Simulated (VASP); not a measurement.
**A VASP study of SiC (Moissanite) (PBE + D3(BJ)): structure first, properties next**

Wanted: the relaxed cell of SiC (Moissanite) and its properties. The steps: full relaxation (PBE + D3(BJ)), density, ELF and potential (PBE + D3(BJ)), bands along the symmetry lines (PBE + D3(BJ)), density of states (PBE + D3(BJ)), independent-particle dielectric function (PBE + D3(BJ)) and electric field gradients (PBE + D3(BJ)). The start is a cell from a database of measured crystal structures.

Program: VASP 6.6.1. Level of theory: PBE with D3(BJ); plane waves and PAW (Si, C). Results are calculated unless marked as measured.

## 1. The starting structure

Before any relaxation, the start is as follows. Symmetry: P6_3mc, No. 186, hexagonal system. Conventional cell: a = 3.076 Å, b = 3.076 Å, c = 5.048 Å, α = 90.00°, β = 90.00°, γ = 120.00°. Nearest to Si lie 4 C at 1.87 to 1.94 Å. C has 4 Si at 1.87 to 1.94 Å nearest. Farther neighbours are not listed.

## 2. Full relaxation (PBE + D3(BJ))

The start need not lie at this functional's minimum. ISIF = 3 frees volume, shape and positions, and EDIFFG sets the threshold on forces and stress at which the search stops. PBE, the usual starting point, adds the gradient of the density. A dispersion term adds the long-range attraction that semilocal functionals lack. D3 with Becke-Johnson damping keeps a finite attraction at short range.

INCAR

```
SYSTEM = SiC
PREC = Accurate
ENCUT = 520
EDIFF = 1E-06
NELM = 100
ISMEAR = 0
SIGMA = 0.05
LREAL = .FALSE.
ALGO = Normal
GGA = PE
IVDW = 12
NBANDS = 14
LORBIT = 11
LWAVE = .FALSE.
LCHARG = .FALSE.
KPAR = 4
IBRION = 2
NSW = 60
ISIF = 3
EDIFFG = -0.01
```

POSCAR

```
SiC
1.0
    3.0760000000      0.0000000000      0.0000000000
   -1.5380000000      2.6638941420      0.0000000000
    0.0000000000      0.0000000000      5.0480000000
Si C
2 2
Direct
    0.3333333333      0.6666666667      0.0000000000
    0.6666666667      0.3333333333      0.5000000000
    0.3333333333      0.6666666667      0.3850000000
    0.6666666667      0.3333333333      0.8850000000
```

KPOINTS

```
Automatic mesh
0
Gamma
10 10 5
0 0 0
```

Potentials, in the order of the species: Si and C (PBE family, release 64).

Run with:

```console
$ mpirun -np 4 vasp_std
```

The program printed:

```text
[banner, memory and clock lines left out]
running    4 mpi-ranks, on    1 nodes
 distrk:  each k-point on    1 cores,    4 groups
 distr:  one band on    1 cores,    1 groups

 POSCAR found type information on POSCAR SiC
 POSCAR found :  2 types and       4 ions
 LDA part: xc-table for (Slater+PW92), standard interpolation
 POSCAR, INCAR and KPOINTS ok, starting setup
 FFT: planning ... GRIDC
 FFT: planning ... GRID_SOFT
 FFT: planning ... GRID
 WAVECAR not read
 entering main loop
       N       E                     dE             d eps       ncg     rms          rms(c)
DAV:   1     0.291189225786E+02    0.29119E+02   -0.71499E+03  1176   0.102E+03
DAV:   2    -0.308812789424E+02   -0.60000E+02   -0.55079E+02  1612   0.174E+02
DAV:   3    -0.337836276688E+02   -0.29023E+01   -0.28895E+01  1632   0.358E+01
DAV:   4    -0.338110037916E+02   -0.27376E-01   -0.27371E-01  1308   0.424E+00
DAV:   5    -0.338113447705E+02   -0.34098E-03   -0.34096E-03  1638   0.444E-01    0.125E+01
DAV:   6    -0.301671216451E+02    0.36442E+01   -0.85424E+00  1482   0.179E+01    0.564E+00
DAV:   7    -0.300840453534E+02    0.83076E-01   -0.10479E+00  1632   0.638E+00    0.247E+00
DAV:   8    -0.300680068542E+02    0.16038E-01   -0.50237E-02  1374   0.151E+00    0.609E-01
DAV:   9    -0.300667736469E+02    0.12332E-02   -0.78248E-03  1518   0.624E-01    0.128E-01
DAV:  10    -0.300670629998E+02   -0.28935E-03   -0.84554E-04  1488   0.189E-01    0.570E-02
DAV:  11    -0.300670866883E+02   -0.23689E-04   -0.10163E-04  1344   0.757E-02    0.132E-02
DAV:  12    -0.300670876994E+02   -0.10111E-05   -0.51724E-06  1542   0.163E-02    0.347E-03
DAV:  13    -0.300670882055E+02   -0.50606E-06   -0.36659E-07   882   0.446E-03
   1 F= -.31270143E+02 E0= -.31270143E+02  d E =-.312701E+02
 curvature:   0.00 expect dE= 0.000E+00 dE for cont linesearch  0.000E+00
 trial: gam= 0.00000 g(F)=  0.109E+00 g(S)=  0.148E-01 ort = 0.000E+00 (trialstep = 0.100E+01)
 search vector abs. value=  0.124E+00
 bond charge predicted
       N       E                     dE             d eps       ncg     rms          rms(c)
DAV:   1    -0.300828313817E+02   -0.15744E-01   -0.85823E+00  1254   0.222E+01    0.130E+00
DAV:   2    -0.300702623580E+02    0.12569E-01   -0.16072E-01  1590   0.310E+00    0.568E-01
DAV:   3    -0.300589827497E+02    0.11280E-01   -0.16037E-02  1464   0.112E+00    0.160E-01
DAV:   4    -0.300589616506E+02    0.21099E-04   -0.51917E-03  1620   0.480E-01    0.112E-01
DAV:   5    -0.300589615551E+02    0.95517E-07   -0.17029E-04  1314   0.100E-01    0.804E-02
DAV:   6    -0.300589621585E+02   -0.60341E-06   -0.26729E-05  1584   0.391E-02    0.147E-02
DAV:   7    -0.300589578538E+02    0.43047E-05   -0.88876E-06  1458   0.249E-02    0.632E-03
DAV:   8    -0.300589581364E+02   -0.28263E-06   -0.13111E-06   980   0.726E-03
   2 F= -.31273935E+02 E0= -.31273935E+02  d E =-.379223E-02
[...]
3 F= -.31304414E+02 E0= -.31304414E+02  d E =-.342712E-01
[...]
4 F= -.31307253E+02 E0= -.31307253E+02  d E =-.283888E-02
[...]
5 F= -.31307344E+02 E0= -.31307344E+02  d E =-.293018E-02
[...]
6 F= -.31307354E+02 E0= -.31307354E+02  d E =-.993180E-05
 trial-energy change:   -0.000010  1 .order   -0.000014   -0.000119    0.000091
 step:   0.4972(harm=  0.4972)  dis= 0.00019  next Energy=   -31.307378 (dE=-0.336E-04)
 bond charge predicted
       N       E                     dE             d eps       ncg     rms          rms(c)
DAV:   1    -0.300969848029E+02    0.95047E-03   -0.38302E-04  1278   0.158E-01    0.209E-02
DAV:   2    -0.300969797962E+02    0.50066E-05   -0.10933E-05  1440   0.238E-02    0.106E-02
DAV:   3    -0.300969790158E+02    0.78038E-06   -0.30054E-06  1326   0.111E-02
   7 F= -.31307376E+02 E0= -.31307376E+02  d E =-.314037E-04
 curvature:  -0.25 expect dE=-0.122E-07 dE for cont linesearch -0.118E-08
 trial: gam= 0.00412 g(F)=  0.440E-09 g(S)=  0.476E-07 ort =-0.799E-06 (trialstep = 0.803E+00)
 search vector abs. value=  0.439E-07
 reached required accuracy - stopping structural energy minimisation
```

The job ended after 21 s (4 MPI ranks of Intel Xeon Platinum 8175M at 2.50GHz (Skylake/Cascade Lake), shared host; peak memory 0.68 GiB).

The logs omit lines about the potential files and the build; timing stands in the text.

From OUTCAR (step 2):

```text
ion  position               nearest neighbor table
   1  0.333  0.667  0.000-   4 1.87   4 1.87   4 1.87   3 1.94   2 3.09   2 3.09   2 3.09   2 3.09
                             2 3.09   2 3.09
   2  0.667  0.333  0.500-   3 1.87   3 1.87   3 1.87   4 1.94   1 3.09   1 3.09   1 3.09   1 3.09
                             1 3.09   1 3.09
   3  0.333  0.667  0.385-   2 1.87   2 1.87   2 1.87   1 1.94
   4  0.667  0.333  0.885-   1 1.87   1 1.87   1 1.87   2 1.94

  LATTYP: Found a hexagonal cell.
 ALAT       =     3.0760000000
 C/A-ratio  =     1.6410923277

 Subroutine GETGRP returns: Found 12 space group operations
 (whereof  6 operations were pure point group operations)

The static configuration has the point symmetry C_3v.
 The point group associated with its full space group is C_6v.

 Found     42 irreducible k-points:

   k-points           NKPTS =     42   k-points in BZ     NKDIM =     42   number of bands    NBANDS=     14

   dimension x,y,z NGX =    24 NGY =   24 NGZ =   40
   dimension x,y,z NGXF=    48 NGYF=   48 NGZF=   80

   ENCUT  =  520.0 eV  38.22 Ry    6.18 a.u.   5.72  5.72  9.39*2*pi/ulx,y,z

   NELECT =      16.0000    total number of electrons

 k-points in reciprocal lattice and weights: Automatic mesh
   0.00000000  0.00000000  0.00000000       0.002
   0.10000000 -0.00000000  0.00000000       0.012
   0.20000000 -0.00000000  0.00000000       0.012
   0.30000000  0.00000000  0.00000000       0.012
   0.40000000 -0.00000000  0.00000000       0.012
   0.50000000  0.00000000  0.00000000       0.006
   0.10000000  0.10000000  0.00000000       0.012
   0.20000000  0.10000000  0.00000000       0.024
   0.30000000  0.10000000  0.00000000       0.024
[...]
0.40000000  0.20000000  0.40000000       0.024
   0.30000000  0.30000000  0.40000000       0.024

 Edisp (eV)   -1.20942

 average (electrostatic) potential at core
       1 -80.2877       2 -80.2877       3 -44.6726       4 -44.6726

 E-fermi :   8.6025

 k-point     1 :       0.0000    0.0000    0.0000
  band No.  band energies     occupation
    ...
      4       7.0088      2.00000
      5       7.0088      2.00000
      6       8.2155      2.00000
      7       8.3289      2.00000
      8       8.3289      2.00000
      9      13.1823      0.00000
     10      14.6029      0.00000
     11      15.0296      0.00000
     12      15.0296      0.00000
     13      16.1262      0.00000
    ...

 k-point     2 :       0.1000   -0.0000    0.0000
  band No.  band energies     occupation
    ...
      4       6.0621      2.00000
      5       6.7137      2.00000
      6       7.6838      2.00000
      7       8.0987      2.00000
      8       8.2311      2.00000
      9      13.6398      0.00000
     10      14.6034      0.00000
     11      15.1335      0.00000
     12      15.3825      0.00000
     13      16.2731      0.00000
    ...

 k-point     3 :       0.2000   -0.0000    0.0000
  band No.  band energies     occupation
    ...
      4       4.1674      2.00000
      5       6.1048      2.00000
      6       6.2143      2.00000
      7       7.6713      2.00000
      8       7.9205      2.00000
      9      12.8968      0.00000
     10      14.9118      0.00000
     11      15.4483      0.00000
     12      15.9698      0.00000
     13      16.0546      0.00000
    ...

 Edisp (eV)   -1.21040

  Total       0.00056     0.00056    -0.00183     0.00000     0.00000    -0.00000
  in kB       0.02168     0.02168    -0.07112     0.00000     0.00000    -0.00000
  external pressure =       -0.01 kB  Pullay stress =        0.00 kB

  energy-cutoff  :      520.00
  volume of cell :       41.12
      direct lattice vectors                 reciprocal lattice vectors
     3.069844316  0.000000000 -0.000000000     0.325749418  0.188071514  0.000000000
    -1.534922158  2.658563163 -0.000000000     0.000000000  0.376143029  0.000000000
     0.000000000  0.000000000  5.037784245     0.000000000  0.000000000  0.198499966

 POSITION                                       TOTAL-FORCE (eV/Angst)
 -----------------------------------------------------------------------------------
     -0.00000      1.77238      0.02319         0.000000      0.000000      0.000048
      1.53492      0.88619      2.54208        -0.000000     -0.000000      0.000048
     -0.00000      1.77238      1.91636        -0.000000      0.000000     -0.000048
      1.53492      0.88619      4.43525         0.000000     -0.000000     -0.000048
 -----------------------------------------------------------------------------------
    total drift:                               -0.000000     -0.000000     -0.000328

  FREE ENERGIE OF THE ION-ELECTRON SYSTEM (eV)
  ---------------------------------------------------
  free  energy   TOTEN  =       -31.3073757172 eV

  energy  without entropy=      -31.3073757172  energy(sigma->0) =      -31.30737572

 reached required accuracy - stopping structural energy minimisation

 total charge
# of ion       s       p       d       tot
------------------------------------------
    1        0.709   0.972   0.000   1.681
    2        0.709   0.972   0.000   1.681
    3        0.838   1.717   0.000   2.556
    4        0.838   1.717   0.000   2.556
--------------------------------------------------
tot          3.095   5.379   0.000   8.473

[... 3 further parts left out ...]
```

The gap is read on the k-mesh alone, so it is an upper bound where the band edges lie off the mesh. The run keeps the 12 symmetry operations of its start, so it cannot find a distortion of lower symmetry.

Step by step:

```
step  energy less that of the first step (eV)  largest force (eV/Å)  pressure (GPa)  volume (Å³)
   1                                   0.0000                0.7524           -1.04        41.36
   2                                  -0.0038                0.6990            1.10        40.96
   3                                  -0.0343                0.0666           -0.20        41.15
   4                                  -0.0371                0.0048            0.31        41.06
   5                                  -0.0372                0.0060            0.23        41.07
   6                                  -0.0372                0.0046           -0.18        41.15
   7                                  -0.0372                0.0000            0.00        41.12
```

```
conventional cell, symmetrised  before  after  change
                         a (Å)   3.076  3.070  -0.2 %
                         b (Å)   3.076  3.070  -0.2 %
                         c (Å)   5.048  5.038  -0.2 %
              volume (Å³/atom)   10.34  10.28  -0.6 %
```

The atoms that moved most (Å, as changes of fractional coordinates times the final cell):

```
atom     dx     dy      dz  length
 Si1  0.000  0.000   0.023   0.023
  C3  0.000  0.000  -0.023   0.023
  C4  0.000  0.000  -0.023   0.023
 Si2  0.000  0.000   0.023   0.023
```

Final coordinates:

```cif
data_structure
_symmetry_space_group_name_H-M 'P 1'
_symmetry_Int_Tables_number 1
_cell_length_a 3.0698
_cell_length_b 3.0698
_cell_length_c 5.0378
_cell_angle_alpha 90.000
_cell_angle_beta 90.000
_cell_angle_gamma 120.000
_cell_volume 41.12
loop_
_atom_site_label
_atom_site_type_symbol
_atom_site_fract_x
_atom_site_fract_y
_atom_site_fract_z
_atom_site_occupancy
Si1 Si 0.33333 0.66667 0.00460 1
Si2 Si 0.66667 0.33333 0.50460 1
C3 C 0.33333 0.66667 0.38040 1
C4 C 0.66667 0.33333 0.88040 1
```

Numbers from this step:

- electrons: 16
- bands: 14
- irreducible k-points: 42
- symmetry operations: 12
- free energy (TOTEN): -31.31 eV
- Fermi energy: 8.602 eV
- pressure: -9.25e-4 GPa
- metallic: no
- valence top at k: 0, 0, 0
- conduction bottom at k: 0.3, 0.3, 0
- least direct gap at k: 0.5, 0, 0
- SCF cycles over all ionic steps: 45
- gap on the k-mesh: 2.420 eV
- least direct gap on the k-mesh: 3.982 eV

It ends with forces under 0.001 eV/Å and a pressure of 0.00 GPa. The volume lies -0.6 % from that of the database's start, which holds the thermal and zero-point expansion of its experiment.

(Part 1 of 4 ends here.)

[Lines on the potential files, build, host, timing and source positions are cut from VASP's logs without a mark.]

[Logs are printed without paths, hosts, clocks, repeated set-up lines and the standing remarks that a program may print on its own settings, such as how far it seeks lower states.]

[Hosts, paths, dates, database ids (printed as entryN), source tags and the programs' standing remarks are cut or masked in the printed files.]

[A measured line is paired with the nearest computed mode of its activity, which favours agreement.]

[In band tables of VASP the shares of atoms and orbitals are scaled to a sum of 1 inside the atoms' spheres.]
